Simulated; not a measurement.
# TlSe: the cost of one run

Program: an electronic-structure code. Level of theory: DFT PBE, scalar-relativistic, plane waves, PAW. These are calculated values, not measurements.

## (1) The structure to begin with

The structure is tetragonal, space group I4/mcm (No. 140). Conventional cell: a = 8.020 Å, b = 8.020 Å, c = 7.000 Å, α = 90.00°, β = 90.00°, γ = 90.00°. Tl (site symmetry 422) is surrounded by 8 Se at 3.43 Å and 2 Tl at 3.50 Å. Around Tl (site symmetry -42m) lie 4 Se at 2.68 Å. Around Se (site symmetry m2m) lie 6 Tl at 2.68 to 3.43 Å.

As a file:

```
CELL_PARAMETERS angstrom
-4.01000 4.01000 3.50000
4.01000 -4.01000 3.50000
4.01000 4.01000 -3.50000
ATOMIC_POSITIONS crystal
Tl 0.25000 0.25000 0.00000
Tl 0.75000 0.75000 0.00000
Tl 0.75000 0.25000 0.50000
Tl 0.25000 0.75000 0.50000
Se 0.67900 0.17900 0.85800
Se 0.17900 0.32100 0.50000
Se 0.32100 0.82100 0.14200
Se 0.82100 0.67900 0.50000
```

This is candidate A: structure reported for this formula (I4/mcm, No. 140).

(A quick probe on a coarse mesh, which set the mesh and smearing, is not shown.)

## (3) Relaxing cell and atoms (candidate A)

input.yaml reads:

```yaml
crystal:
  lattice:
    - [-4.01, 4.01, 3.5]
    - [4.01, -4.01, 3.5]
    - [4.01, 4.01, -3.5]
  atoms:
    - { symbol: Tl, position: [0.25, 0.25, 0.0] }
    - { symbol: Tl, position: [0.75, 0.75, 0.0] }
    - { symbol: Tl, position: [0.75, 0.25, 0.5] }
    - { symbol: Tl, position: [0.25, 0.75, 0.5] }
    - { symbol: Se, position: [0.679, 0.179, 0.858] }
    - { symbol: Se, position: [0.179, 0.321, 0.5] }
    - { symbol: Se, position: [0.321, 0.821, 0.142] }
    - { symbol: Se, position: [0.821, 0.679, 0.5] }
basis:
  ecutwfc: 420
kpoints:
  mp_grid: { grid: [8, 8, 8] }
hamiltonian:
  xc: pbe
scf:
  occupations: { method: gaussian, width: 0.02 }
output:
  forces: true
  stress: true
  eigenvalues: true
relax:
  adjacent_minimum: "off"
  f_tol: 0.01
  max_steps: 80
  cell: { stress_tol: 0.05 }
```

Launch:

```sh
$ dft run input.yaml --threads 1 --pin off --max-ram 2560MiB --backend cpu --events-out ev --progress --plain --runs-dir out
```

What time and memory should one allow on 1 thread of Intel Xeon Platinum 8375C at 2.90GHz (Ice Lake), shared host?

About 4.1 min, with a peak of 0.99 GiB.
